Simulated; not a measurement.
An ordered 4-atom cell of Ca2TeS on the rocksalt lattice (R-3m), relaxed with r2SCAN. The symmetry is R-3m (No. 166, trigonal); conventional cell a = 4.257 Å, c = 21.042 Å, 27.52 Å³ an atom. Around S lie 6 Ca at 2.92 Å; around Te lie 6 Ca at 3.12 Å; around Ca lie 3 S at 2.92 Å and 3 Te at 3.12 Å.

```cif
data_structure
_symmetry_space_group_name_H-M 'P 1'
_symmetry_Int_Tables_number 1
_cell_length_a 7.4320
_cell_length_b 7.4320
_cell_length_c 7.4320
_cell_angle_alpha 33.283
_cell_angle_beta 33.283
_cell_angle_gamma 33.283
_cell_volume 110.07
loop_
_atom_site_label
_atom_site_type_symbol
_atom_site_fract_x
_atom_site_fract_y
_atom_site_fract_z
_atom_site_occupancy
S1 S 0.00000 0.00000 0.00000 1
Te1 Te 0.50000 0.50000 0.50000 1
Ca1 Ca 0.25833 0.25833 0.25833 1
Ca2 Ca 0.74167 0.74167 0.74167 1
```

The questions ask for values computed with a PAW code on this geometry. The cell comes from a prototype generator: it can be a known phase or a hypothetical one. No magnetic order is allowed.

Given (8×8×8 mesh): The PBE gap is indirect, 1.39 eV (Γ to F), below the direct gap of 2.27 eV at F.

Q: Estimate the gap with PBE+SOC on 8×8×8.

A: PBE+SOC gives an indirect gap of 1.14 eV, from Γ to F; the least direct gap is 2.19 eV at F. The gap differs by -0.25 eV from PBE's.

Q: How does the gap change from PBE to r2SCAN (8×8×8)?

A: With r2SCAN the valence top lies at Γ and the conduction bottom at F, 1.76 eV higher; the smallest vertical gap, at F, is 2.66 eV. The gap differs by +0.37 eV from PBE's.

Q: What does G0W0@PBE with 328 empty bands, a screening cutoff of 120 eV and a 4×4×4 mesh give?

A: 2.83 eV (the shift on the mesh added to PBE's least gap). The quasiparticle gap on this mesh is 2.82 eV (Γ to F), against 1.38 eV from PBE: +1.44 eV. Renormalisation factors Z lie between 0.76 and 0.79. The G0W0 figures hold for the stated bands, cutoff and mesh and aren't extrapolated.

Only the levels marked +SOC include spin-orbit coupling.

Run times: 6 timed runs behind this (inputs of 4 atoms) needed 32 s to 7.8 min of wall time each (median 60 s), on 2 threads (processor not recorded). For example: PBE band structure, 32 s; PBE relaxation, 42 s; r2SCAN single point, 45 s; r2SCAN relaxation, 97 s. This isn't a like-for-like benchmark. The program was a development build.
